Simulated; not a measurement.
**Is this P structure stable?**

The cell was found from a structure generator's guess, not taken from experiment.

The calculation used DFT PBE, scalar-relativistic, plane waves, PAW. The final run on the 1-atom cell used 420 eV, a Γ-centred 22×22×22 mesh, 0.10 eV smearing and no spin polarisation.

```cif
data_structure
_symmetry_space_group_name_H-M 'Pm-3m'
_symmetry_Int_Tables_number 221
_cell_length_a 2.4445
_cell_length_b 2.4445
_cell_length_c 2.4445
_cell_angle_alpha 90.000
_cell_angle_beta 90.000
_cell_angle_gamma 90.000
_cell_volume 14.61
loop_
_atom_site_label
_atom_site_type_symbol
_atom_site_symmetry_multiplicity
_atom_site_Wyckoff_symbol
_atom_site_fract_x
_atom_site_fract_y
_atom_site_fract_z
_atom_site_occupancy
P1 P 1 a 0.00000 0.00000 0.00000 1
```

Energies count from the standard state of P at the same level. The references include black phosphorus.

Task: These tests were run: phonons on a 4×4×4 q mesh; elastic tensor. What do they show?

Result:

```csv
test,result
phonons on a 4×4×4 q mesh,imaginary modes down to 238i cm⁻¹
elastic tensor,least eigenvalue 64 GPa
```

It fails one test: phonons on a 4×4×4 q mesh. So it isn't even a local minimum.

The reference form of P is held partly by dispersion forces, which this level lacks. The run for the phonons used a 24×24×24 k mesh and Fermi–Dirac smearing of 0.15 eV. The run for the elastic tensor used a 24×24×24 k mesh and Fermi–Dirac smearing of 0.15 eV. Another cell of P relaxed alike, in R-3m, lies 46 meV/atom lower, so this cell isn't the stable form at this level.

Wall time of the runs, where recorded: PBE single point (6 atoms), 4.2 s; PBE cell relaxation (4 runs), 0.84 s to 1.8 min each; PBE elastic-constant run, 74 s; PBE phonon run, 6.8 min. They ran on one thread of Arm Neoverse V1 or Arm Neoverse V2. Launch command: `dft run input.yaml --threads 1 --pin off --max-ram 2560MiB --backend cpu --events-out ev --progress --plain --runs-dir out`. Each time covers all that its run computed. The hosts were shared with other jobs. The program was a development build.
